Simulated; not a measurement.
# Notes on SrBi3

```
Sr Bi
1.0
     4.86643    0.00000    0.00000
     0.00000    4.86643    0.00000
     0.00000    0.00000    4.86643
Sr Bi
1 3
Direct
  0.00000 0.00000 0.00000
  0.00000 0.50000 0.50000
  0.50000 0.00000 0.50000
  0.50000 0.50000 0.00000
```

The numbers come from plane-wave PAW DFT: PBE, no spin polarisation, 420 eV, 7×7×7 Γ-centred k points, fermi-dirac occupations (width 0.1 eV). Nothing was relaxed.

**Stress.** The pressure is 7.2 GPa (compression positive), so with the atoms held at these fractions the cell would first expand.
**Contacts.** Sr–Bi at 3.44 Å: least valence density 0.10 e/Å³ and ELF 0.09 there. Bi–Bi at 3.44 Å: least valence density 0.16 e/Å³ and ELF 0.29 there. These are pseudo-fields; inside the PAW spheres they differ from the all-electron ones.
**Charges.** Bader charges in e: Sr +1.21, Bi -0.40. In the mean Sr gives up most and Bi takes most.
**Electronic structure.** It is a metal, with about 2.2 states/eV a cell as the mean within 0.25 eV of the Fermi level, mostly Bi p (83 %).

Origin: a known structure type with other elements, at an estimated volume, so it need not be a known compound.

Cost: the run behind this (4 atoms in its input) took 14 s of wall time on one thread (processor not recorded). The program was a development build.
